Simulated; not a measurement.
## Formation energy of LuPO₄ in the scheelite structure

Method: r²SCAN, scalar-relativistic; no spin polarisation; PAW, 500 eV, 6×6×6 k-mesh, Gaussian smearing of 0.05 eV; PAW files: the program's generated set soft_2.

The compound is reported in the structure type of the start.

Symmetry: I4_1/a, No. 88, tetragonal system. Conventional cell: a = 4.763 Å, b = 4.763 Å, c = 11.004 Å, α = 90.00°, β = 90.00°, γ = 90.00°. P (site symmetry -4) has 4 O at 1.55 Å as nearest neighbours. Around Lu (site symmetry -4) lie 8 O at 2.30 to 2.37 Å. O (site symmetry 1) has 1 P at 1.55 Å as nearest neighbours. (Neighbours are counted to 15 % beyond the shortest distance.)

The elements were computed in their standard states (gases as isolated molecules) with the same datasets, cutoff and functional. Total energies depend on the potentials used, so only differences within one code and one set of settings carry meaning.

Energy of the relaxed cell (12 atoms, smearing extrapolated to zero): -35571.838 eV. Elements, in eV/atom: P -759.165, Lu -14743.697, O -565.983.

Q: What is the formation energy?

A: [-35571.838 − (2 × -759.165 + 2 × -14743.697 + 8 × -565.983)] / 12 = -3.19 eV/atom, or -308 kJ per mole of atoms.

The value is for 0 K, without zero-point energy and without any correction for the binding of gas molecules. Uncorrected semilocal values for oxides, chalcogenides and halides often miss by tenths of an eV an atom. A negative value shows stability against the elements alone, not against other compounds or structures.

No spin–orbit coupling, a notable omission for heavy elements.

Timing: the r2SCAN single point behind this (12 atoms in its input) needed 50 s (wall time) on 4 threads of Arm Neoverse V2, with a peak memory of 1.5 GiB. Launch command: `dft run input.yaml --threads 4 --pin off --max-ram 8192MiB --backend cpu --events-out ev --progress --plain --runs-dir out`. The host was shared, so the time is rough. The program was a development build.
